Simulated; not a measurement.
**Relaxing silicon (hcp)**

Method: DFT, revPBE, plane waves (420 eV) with PAW, scalar-relativistic. The PAW files were generated under PBE, with cores re-solved for the functional.

k-point mesh 13×13×7, Fermi-Dirac smearing 0.1 eV, no spin polarisation. Cell and atoms relax.

Starting structure:

```yaml
crystal:
  lattice:
    - [2.7691764586, 0.0, 0.0]
    - [-1.3845882293, 2.3981771607, 0.0]
    - [0.0, 0.0, 4.5220651569]
  atoms:
    - { symbol: Si, position: [0.3333333333, 0.6666666667, 0.25] }
    - { symbol: Si, position: [0.6666666667, 0.3333333333, 0.75] }
hamiltonian:
  xc: revpbe
  pseudopotentials:
    kind: paw
    paw:
      Si: "pseudopotentials/Si.paw"
basis:
  ecutwfc: 420
  fft_grid_basis: typed
kpoints:
  mp_grid: { grid: [13, 13, 7], shift: [0, 0, 0] }
magnetization:
  spin_polarized: false
scf:
  occupations: { method: fermi_dirac, width: 0.1 }
relax:
  max_steps: 60
  f_tol: 0.01
  cell: {}
```

Task: What cell does the relaxation end in?

Result: P6_3/mmc with a = 2.710 Å, c = 4.567 Å (c/a = 1.685); 14.52 Å³ per atom against 15.02 at the start (-3.3 %).

Task: How much energy does the relaxation gain?

Result: 5.2 meV per atom.

Cost: the revPBE relaxation behind this (2 atoms in its input) took 4.4 s of wall time on 2 threads of Arm Neoverse V2. Command: `dft run input.yaml --threads 2 --pin off --max-ram 5120MiB --backend cpu --events-out ev --progress --plain --runs-dir out`. The host was shared, so the time is rough. The program was a development build.
